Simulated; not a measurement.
**ThI3 (ReO3 type): how the settings move a single-point run**

Question: which choices in the input matter for ThI3 (ReO3 type)?

Computed with an electronic-structure code (reference: DFT PBE, scalar-relativistic, plane waves, PAW, unless a step's input says otherwise).

## Step 1: The starting structure

Symmetry: Pm-3m, No. 221, cubic system. The conventional cell has a = 6.177 Å, b = 6.177 Å, c = 6.177 Å, α = 90.00°, β = 90.00°, γ = 90.00°. Around Th (site symmetry m-3m) lie 6 I at 3.09 Å. Around I (site symmetry 4/mmm) lie 2 Th at 3.09 Å.

Structure file:

```cif
data_structure
_symmetry_space_group_name_H-M 'P 1'
_symmetry_Int_Tables_number 1
_cell_length_a 6.1774
_cell_length_b 6.1774
_cell_length_c 6.1774
_cell_angle_alpha 90.000
_cell_angle_beta 90.000
_cell_angle_gamma 90.000
_cell_volume 235.73
loop_
_atom_site_label
_atom_site_type_symbol
_atom_site_fract_x
_atom_site_fract_y
_atom_site_fract_z
_atom_site_occupancy
Th1 Th 0.00000 0.00000 0.00000 1
I1 I 0.50000 0.00000 0.00000 1
I2 I 0.00000 0.00000 0.50000 1
I3 I 0.00000 0.50000 0.00000 1
```

## Step 2: Reference

File input.yaml:

```yaml
crystal:
  lattice:
    - [6.1773768192, 0.0, 0.0]
    - [0.0, 6.1773768192, 0.0]
    - [0.0, 0.0, 6.1773768192]
  atoms:
    - { symbol: Th, position: [0.0, 0.0, 0.0] }
    - { symbol: I, position: [0.5, 0.0, 0.0] }
    - { symbol: I, position: [0.0, 0.0, 0.5] }
    - { symbol: I, position: [0.0, 0.5, 0.0] }
basis:
  ecutwfc: 420
  ecutrho_ratio: 4
kpoints:
  mp_grid: { grid: [6, 6, 6] }
hamiltonian:
  xc: pbe
scf:
  occupations: { method: gaussian, width: 0.05 }
output:
  forces: true
  stress: true
  eigenvalues: true
```

Launch:

```bash
$ dft run input.yaml --threads 2 --pin off --max-ram 3072MiB --backend cpu --events-out ev --progress --plain --runs-dir out
```

From the output:

```text
[...]
Basis set: ecut = 420 eV, 4625 PW (Γ), exchange–correlation on 90×90×90 points (8 copies of the dense FFT grid, shifted against one another)
[...]
k-points: 20 of 216
[...]
SCF iter   1: F=—  HF=-35776.292002 eV  |F-HF|=—  |Δ(HF+E_count)|=         —  Δρ=5.53e-3  dr2=9.19e-2  ethr=1.77e-3  ⟨swp⟩=6.5  Hψ=3168  notcnv=0
preconditioner: auto → LDOS  [metal: Δε(μ)=0.028 eV  Ē_g=7.100 eV  σ=0.050 eV  W_gap=0.31  n_scr=32 (ndim 8)  ℏωp=12.1 eV  f_vac=0.321  D(μ)=5.33/eV (n_scr^D=26)  β→1.0]
SCF iter   2: F=—  HF=-35776.269526 eV  |F-HF|=—  |Δ(HF+E_count)|=   2.25e-2  Δρ=2.30e-3  dr2=8.89e-3  ethr=1.46e-4  ⟨swp⟩=4.0  Hψ=1552  notcnv=0  defer=17
[...]
SCF iter   7: F=—  HF=-35776.268437 eV  |F-HF|=—  |Δ(HF+E_count)|=   7.07e-7  Δρ=1.07e-5  dr2=5.08e-7  ethr=8.86e-9  ⟨swp⟩=2.0  Hψ=908  notcnv=0  defer=17
SCF iter   8: F=-35776.268437 eV  HF=-35776.268437 eV  |F-HF|=2.18e-9  |Δ(HF+E_count)|=   5.49e-9  Δρ=1.04e-6  dr2=1.75e-9  ethr=1.59e-10  ⟨swp⟩=10.4  Hψ=3524  notcnv=0
[...]
SCF converged after 8 iterations
Free energy (F): -35776.268437 eV
[...]
E sigma→0 (E₀):  -35776.264923 eV
[...]
Fermi energy:    4.963991 eV
[...]
  P = ⅓ Tr σ = -0.0001 GPa (-0.001 kbar)
[...]
```

Wall time 4.8 s (2 threads of Arm Neoverse V2, shared host); peak memory 0.55 GiB.

## Step 3: Changed: hubbard.sites [{species: Th, l: f, u_eff: 6.0}], hubbard.double_counting fll, dispersion d3bj, chi_scale 0.0

Edit input.yaml of step 2 so:

```diff
@@ -17,4 +17,7 @@
   xc: pbe
+  hubbard: { sites: [{ species: Th, l: f, u_eff: 6.0 }], double_counting: fll }
+  dispersion: d3bj
 scf:
   occupations: { method: gaussian, width: 0.05 }
+  initial_density: { chi_scale: 0.0 }
 output:
@@ -22,2 +25 @@
   stress: true
-  eigenvalues: true
```

Launch:

```bash
$ dft run input.yaml --threads 2 --pin off --max-ram 3072MiB --backend cpu --events-out ev --progress --plain --runs-dir out
```

The program printed (excerpt; [...] marks lines left out):

```text
Warning: RAYON_NUM_THREADS=2 ignored (pool sized by the plan → 2); use --threads N
Th: projections on atomic orbitals take those of the free atom [Xe 4f14 5d10] 5f0 6s2 6p6 6d2 7s2, of charge +0.00 (hamiltonian.pseudopotentials.projection_atoms); the dataset's partial waves leave at most 9.8e-5 of an orbital's norm unspanned inside its sphere
I: projections on atomic orbitals take those of the free atom [Kr] 4d10 5s2 5p5, of charge +0.00 (hamiltonian.pseudopotentials.projection_atoms); the dataset's partial waves leave at most 9.4e-6 of an orbital's norm unspanned inside its sphere
[...]
Pseudopotentials: kind: paw
Pseudopotential: Th, paw, valence charge 12, recommended cutoff 420 eV (normal), Th.paw
Pseudopotential: I, paw, valence charge 17, recommended cutoff 420 eV (normal), I.paw
Functional definition: PBE
[...]
Crystal: 4 atoms, lattice volume = 235.729 Å³
Basis set: ecut = 420 eV, 4625 PW (Γ), exchange–correlation on 90×90×90 points (8 copies of the dense FFT grid, shifted against one another)
Bands: 37, of which v1, the nominal top of the filled ones, is band 32 counted from 1 (31 counted from 0)
Symmetry: 48 space group operations
Space group: Pm-3m (ITA 221), of the structure as read, at distance tolerance 6.2e-5 Å
k-points: 20 of 216
[...]
SCF iter   1: F=—  HF=-35776.315235 eV  |F-HF|=—  |Δ(HF+E_count)|=         —  Δρ=1.47e-2  dr2=9.63e-1  ethr=1.54e-3  ⟨swp⟩=1.0  Hψ=4201  notcnv=0
[...]
SCF iter   9: F=-35776.030152 eV  HF=-35776.030152 eV  |F-HF|=2.08e-7  |Δ(HF+E_count)|=   1.26e-6  Δρ=8.74e-6  dr2=6.46e-8  ethr=1.59e-10  ⟨swp⟩=13.8  Hψ=4270  notcnv=0
[...]
SCF converged after 9 iterations
Free energy (F): -35776.030152 eV
[...]
E sigma→0 (E₀):  -35776.027255 eV
Entropy (-TS):   -0.005794 eV (-1.448 meV/atom)
Fermi energy:    4.901175 eV
[...]
--- Forces (eV/Å), atoms counted from 1 ---
  atom   1  Th     0.00000000     0.00000000     0.00000000
  atom   2  I     -0.00000000    -0.00000000     0.00000000
  atom   3  I      0.00000000    -0.00000000     0.00000000
  atom   4  I      0.00000000     0.00000000     0.00000000
[...]
--- Stress (GPa, compression-positive) ---
        0.297072       0.000000       0.000000
        0.000000       0.297072      -0.000000
        0.000000      -0.000000       0.297072
  P = ⅓ Tr σ = 0.2971 GPa (2.971 kbar)
Occupation matrices written to <dir>
```

Run time: 7.5 s. Hardware: 2 threads of Arm Neoverse V2, shared host; peak memory 0.68 GiB.

Changing the Hubbard U, dispersion term and start moves the energy by +59.6 meV/atom. The U term adds an energy of its own, so the shift says nothing about which run is better. The dispersion term itself accounts for -220.3 meV/atom of it. Cost: 9 SCF cycles against 8, 7.5 s against 4.8 s.

## Step 4: Variant: occupations.width 0.1, scf.algorithm density_mixing

Edit input.yaml of step 2 so:

```diff
@@ -18,3 +18,4 @@
 scf:
-  occupations: { method: gaussian, width: 0.05 }
+  occupations: { method: gaussian, width: 0.1 }
+  algorithm: density_mixing
 output:
@@ -22,2 +23 @@
   stress: true
-  eigenvalues: true
```

Launch:

```bash
$ dft run input.yaml --threads 2 --pin off --max-ram 3072MiB --backend cpu --events-out ev --progress --plain --runs-dir out
```

The program printed (excerpt; [...] marks lines left out):

```text
Warning: RAYON_NUM_THREADS=2 ignored (pool sized by the plan → 2); use --threads N
[...]
Pseudopotentials: kind: paw
Pseudopotential: Th, paw, valence charge 12, recommended cutoff 420 eV (normal), Th.paw
Pseudopotential: I, paw, valence charge 17, recommended cutoff 420 eV (normal), I.paw
Functional definition: PBE
[...]
Crystal: 4 atoms, lattice volume = 235.729 Å³
Basis set: ecut = 420 eV, 4625 PW (Γ), exchange–correlation on 90×90×90 points (8 copies of the dense FFT grid, shifted against one another)
Bands: 37, of which v1, the nominal top of the filled ones, is band 32 counted from 1 (31 counted from 0)
Symmetry: 48 space group operations
Space group: Pm-3m (ITA 221), of the structure as read, at distance tolerance 6.2e-5 Å
k-points: 20 of 216
[...]
SCF iter   1: F=—  HF=-35776.299898 eV  |F-HF|=—  |Δ(HF+E_count)|=         —  Δρ=5.46e-3  dr2=8.94e-2  ethr=1.77e-3  ⟨swp⟩=6.0  Hψ=2935  notcnv=0
[...]
SCF iter   8: F=-35776.277321 eV  HF=-35776.277321 eV  |F-HF|=8.80e-10  |Δ(HF+E_count)|=   4.96e-8  Δρ=8.69e-7  dr2=2.29e-9  ethr=1.59e-10  ⟨swp⟩=8.4  Hψ=3086  notcnv=0
[...]
SCF converged after 8 iterations
Free energy (F): -35776.277321 eV
[...]
E sigma→0 (E₀):  -35776.266145 eV
Entropy (-TS):   -0.022352 eV (-5.588 meV/atom)
Fermi energy:    4.957720 eV
[...]
--- Forces (eV/Å), atoms counted from 1 ---
  atom   1  Th    -0.00000000     0.00000000    -0.00000000
  atom   2  I     -0.00000000    -0.00000000     0.00000000
  atom   3  I      0.00000000     0.00000000    -0.00000000
  atom   4  I      0.00000000     0.00000000    -0.00000000
[...]
--- Stress (GPa, compression-positive) ---
        0.013771       0.000000       0.000000
        0.000000       0.013771       0.000000
        0.000000       0.000000       0.013771
  P = ⅓ Tr σ = 0.0138 GPa (0.138 kbar)
```

It took 4.8 s on 2 threads of Arm Neoverse V2, shared host; peak memory 0.55 GiB.

Changing the smearing and solver hardly moves the energy: -0.3 meV/atom.

## Step 5: Changing settings: basis.precision f64, occupations.method fermi_dirac, occupations.width 0.001, eigensolver.kind davidson

Edit input.yaml of step 2 so:

```diff
@@ -13,2 +13,3 @@
   ecutrho_ratio: 4
+  precision: f64
 kpoints:
@@ -18,3 +19,4 @@
 scf:
-  occupations: { method: gaussian, width: 0.05 }
+  occupations: { method: fermi_dirac, width: 0.001 }
+  eigensolver: { kind: davidson }
 output:
@@ -22,2 +24,5 @@
   stress: true
-  eigenvalues: true
+  write_density: true
+  write_potential: true
+  elf: true
+  volumetric_format: npy
```

Launch:

```bash
$ dft run input.yaml --threads 2 --pin off --max-ram 3072MiB --backend cpu --events-out ev --progress --plain --runs-dir out
```

The program printed (excerpt; [...] marks lines left out):

```text
Warning: RAYON_NUM_THREADS=2 ignored (pool sized by the plan → 2); use --threads N
[...]
Pseudopotentials: kind: paw
Pseudopotential: Th, paw, valence charge 12, recommended cutoff 420 eV (normal), Th.paw
Pseudopotential: I, paw, valence charge 17, recommended cutoff 420 eV (normal), I.paw
Functional definition: PBE
[...]
Crystal: 4 atoms, lattice volume = 235.729 Å³
Basis set: ecut = 420 eV, 4625 PW (Γ), exchange–correlation on 90×90×90 points (8 copies of the dense FFT grid, shifted against one another)
Bands: 38, of which v1, the nominal top of the filled ones, is band 32 counted from 1 (31 counted from 0)
Symmetry: 48 space group operations
Space group: Pm-3m (ITA 221), of the structure as read, at distance tolerance 6.2e-5 Å
k-points: 20 of 216
[...]
SCF iter   1: F=—  HF=-35776.284641 eV  |F-HF|=—  |Δ(HF+E_count)|=         —  Δρ=5.55e-3  dr2=9.32e-2  ethr=1.77e-3  ⟨swp⟩=5.8  Hψ=3075  notcnv=0
[...]
SCF iter  10: F=-35776.263682 eV  HF=-35776.263682 eV  |F-HF|=4.31e-9  |Δ(HF+E_count)|=   5.11e-8  Δρ=2.04e-6  dr2=1.45e-8  ethr=1.22e-12 (applied; sched 1.00e-12)  ⟨swp⟩=9.8  Hψ=4184  notcnv=0
[...]
WARN: The output density's exchange-correlation potential varies sharply where the density is thin. Do not read a vacuum level from v_tot or v_xc, or from such a field of the output density. On a cell that repeats whose density bears no net charge and no dipole along the vacuum's axis use [...]
SCF converged after 10 iterations
Free energy (F): -35776.263682 eV
[...]
E sigma→0 (E₀):  -35776.263657 eV
Entropy (-TS):   -0.000050 eV (-0.013 meV/atom)
Fermi energy:    4.978204 eV
[...]
--- Forces (eV/Å), atoms counted from 1 ---
  atom   1  Th    -0.00000000     0.00000000     0.00000000
  atom   2  I     -0.00000000    -0.00000000    -0.00000000
  atom   3  I      0.00000000    -0.00000000     0.00000000
  atom   4  I      0.00000000    -0.00000000     0.00000000
[...]
--- Stress (GPa, compression-positive) ---
       -0.007315       0.000000       0.000000
        0.000000      -0.007315       0.000000
        0.000000       0.000000      -0.007315
  P = ⅓ Tr σ = -0.0073 GPa (-0.073 kbar)
--- Band table (eV; the first three rows and the last of 20) ---
[...]
```

It took 12 s on 2 threads of Arm Neoverse V2, shared host; peak memory 0.53 GiB.

Changing the arithmetic precision, smearing and solver hardly moves the energy: +0.3 meV/atom.

## Step 6: Changed: mp_grid.shift [0.5, 0.5, 0.5]

Edit input.yaml of step 2 so:

```diff
@@ -14,3 +14,3 @@
 kpoints:
-  mp_grid: { grid: [6, 6, 6] }
+  mp_grid: { grid: [6, 6, 6], shift: [0.5, 0.5, 0.5] }
 hamiltonian:
@@ -22,2 +22 @@
   stress: true
-  eigenvalues: true
```

Launch:

```bash
$ dft run input.yaml --threads 2 --pin off --max-ram 3072MiB --backend cpu --events-out ev --progress --plain --runs-dir out
```

The program printed (excerpt; [...] marks lines left out):

```text
Warning: RAYON_NUM_THREADS=2 ignored (pool sized by the plan → 2); use --threads N
[...]
Pseudopotentials: kind: paw
Pseudopotential: Th, paw, valence charge 12, recommended cutoff 420 eV (normal), Th.paw
Pseudopotential: I, paw, valence charge 17, recommended cutoff 420 eV (normal), I.paw
Functional definition: PBE
[...]
Crystal: 4 atoms, lattice volume = 235.729 Å³
Basis set: ecut = 420 eV, 4625 PW (Γ), exchange–correlation on 90×90×90 points (8 copies of the dense FFT grid, shifted against one another)
Bands: 37, of which v1, the nominal top of the filled ones, is band 32 counted from 1 (31 counted from 0)
Symmetry: 48 space group operations
Space group: Pm-3m (ITA 221), of the structure as read, at distance tolerance 6.2e-5 Å
k-points: 10 of 216
[...]
SCF iter   1: F=—  HF=-35776.275802 eV  |F-HF|=—  |Δ(HF+E_count)|=         —  Δρ=5.16e-3  dr2=7.94e-2  ethr=1.77e-3  ⟨swp⟩=6.1  Hψ=1528  notcnv=0
[...]
SCF iter   8: F=-35776.256521 eV  HF=-35776.256521 eV  |F-HF|=1.99e-8  |Δ(HF+E_count)|=   1.42e-7  Δρ=1.96e-6  dr2=5.11e-9  ethr=1.59e-10  ⟨swp⟩=10.1  Hψ=1721  notcnv=0
[...]
SCF converged after 8 iterations
Free energy (F): -35776.256521 eV
[...]
E sigma→0 (E₀):  -35776.249412 eV
Entropy (-TS):   -0.014217 eV (-3.554 meV/atom)
Fermi energy:    5.071497 eV
[...]
--- Forces (eV/Å), atoms counted from 1 ---
  atom   1  Th    -0.00000000    -0.00000000     0.00000000
  atom   2  I      0.00000000    -0.00000000     0.00000000
  atom   3  I      0.00000000     0.00000000    -0.00000000
  atom   4  I      0.00000000     0.00000000    -0.00000000
[...]
--- Stress (GPa, compression-positive) ---
        0.048563       0.000000       0.000000
       -0.000000       0.048563       0.000000
        0.000000       0.000000       0.048563
  P = ⅓ Tr σ = 0.0486 GPa (0.486 kbar)
```

Run time: 2.6 s. Hardware: 2 threads of Arm Neoverse V2, shared host; peak memory 0.51 GiB.

Changing the k-point mesh moves the energy by +3.0 meV/atom. Sampling errors of the energy have no fixed sign. Cost: 2.6 s against 4.8 s.

## Step 7: Comparison

```csv
run,ending,energy change,pressure (GPa),gap (eV),force (eV/Å),cycles,time
reference,converged,0,0.0,0.00,0.00,8,4.8 s
"1: hubbard.sites [{species: Th, l: f, u_eff: 6.0}], hubbard.double_counting fll, dispersion d3bj, chi_scale 0.0",converged,+59.6 meV/atom (U changed: no physical gain or loss) (offset of the dispersion model),0.3,0.00,0.00,9,7.5 s
"2: occupations.width 0.1, scf.algorithm density_mixing",converged,-0.3 meV/atom (σ→0),0.0,0.00,0.00,8,4.8 s
"3: basis.precision f64, occupations.method fermi_dirac, occupations.width 0.001, eigensolver.kind davidson",converged,+0.3 meV/atom (σ→0),0.0,0.00,0.00,10,12 s
"4: mp_grid.shift [0.5, 0.5, 0.5]",converged,+3.0 meV/atom,0.0,0.00,0.00,8,2.6 s
```

Times don't compare one to one where runs were asked for different outputs or read a saved state (see the inputs); cycles may leave out searches for a lower state.

Residual by cycle in the longest SCF loop of each run; runs are numbered as in the table. The quantity is the density residual dr2, in eV.

```csv
cycle,reference,run 1,run 2,run 3,run 4
1,0.0919,0.963,0.0894,0.0932,0.0794
2,0.00889,0.119,0.0117,0.0124,0.00946
3,0.0014,0.0491,0.00104,0.00413,0.00335
4,2.1e-4,0.0107,4.2e-5,0.0027,0.00164
5,1.8e-5,0.00172,5.2e-6,5.6e-4,2.5e-4
6,5.6e-6,1.0e-4,1.3e-6,1.4e-4,2.3e-5
7,5.1e-7,7.5e-6,1.3e-7,2.7e-6,2.6e-7
8,1.7e-9,8.7e-7,2.3e-9,8.7e-8,5.1e-9
9,-,6.5e-8,-,1.1e-7,-
10,-,-,-,1.5e-8,-
```

**Reading.** A changed U is a change of model: its shifts are not errors of convergence.
